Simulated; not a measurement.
# LaP (rocksalt): zero-pressure volume and bulk modulus with RPBE

The task here is to estimate one member of a computed series from the others.

Method: DFT RPBE, scalar-relativistic, plane waves, PAW.

### Starting point

It takes space group Fm-3m (No. 225, cubic). Conventional cell: a = 6.025 Å, b = 6.025 Å, c = 6.025 Å, α = 90.00°, β = 90.00°, γ = 90.00°. La (site symmetry m-3m) has 6 P at 3.01 Å as nearest neighbours. P (site symmetry m-3m) is surrounded by 6 La at 3.01 Å.

As a file:

```
La P
1.0
     0.00000    3.01250    3.01250
     3.01250    0.00000    3.01250
     3.01250    3.01250    0.00000
La P
1 1
Direct
  0.50000 0.50000 0.50000
  0.00000 0.00000 0.00000
```

At PBE, an earlier run found 1.07 GPa for this cell of 27.339 Å³/atom (8×8×8 mesh), no gap.

Set-up of the first run:

File input.yaml:

```yaml
crystal:
  lattice:
    - [0.0, 3.0124996987, 3.0124996987]
    - [3.0124996987, 0.0, 3.0124996987]
    - [3.0124996987, 3.0124996987, 0.0]
  atoms:
    - { symbol: La, position: [0.5, 0.5, 0.5] }
    - { symbol: P, position: [0.0, 0.0, 0.0] }
basis:
  ecutwfc: 420
  ecutrho_ratio: 4
kpoints:
  mp_grid: { grid: [8, 8, 8] }
hamiltonian:
  xc: rpbe
scf:
  occupations: { method: gaussian, width: 0.05 }
output:
  forces: true
  stress: true
  eigenvalues: true
```

Launch:

```sh
$ dft run input.yaml --threads 4 --pin off --max-ram 6144MiB --backend cpu --events-out ev --progress --plain --runs-dir out
```

Steps of the session up to this table: At the given cell; Stepping to 27.845 Å³/atom; Stepping to 28.400 Å³/atom; Volume × 0.98 of the new zero; Volume × 1.02 of the new zero; Volume × 0.96 of the new zero; Volume × 1.04 of the new zero.

One table of the session follows, with a row left open; its other results are not shown here.

It belongs to the step «Energy and pressure against volume». 

```
volume (Å³/atom)  energy (meV/atom)  pressure (GPa)
          27.264              10.15            2.99
          27.832               2.42            1.41
          28.400               0.00           -0.01
          28.968                  ?               ?
          29.536               8.97           -2.45
```

**Question.** Estimate the row for volume (Å³/atom) = 28.968.

Worked estimate for «energy (meV/atom)». A straight line through the neighbours (28.400, 0.00) and (29.536, 8.97) gives 0.00 + (8.97 − 0.00) × (28.968 − 28.400) / (29.536 − 28.400) = 4.49; a parabola fitted to 3 rows on both sides gives 2.18.

**Answer.** energy (meV/atom): 2.33; pressure (GPa): -1.29. In «energy (meV/atom)» the line misses by +2.16 and the parabola by -0.15.

Wall-clock times with 2 atoms in the input, where recorded: PBE single point, 0.51 s; RPBE single point (7 runs), 0.61 to 0.64 s each. They ran on 4 threads of Arm Neoverse V1. This isn't a like-for-like benchmark. The hosts were shared, so the times are rough. The program was a development build.
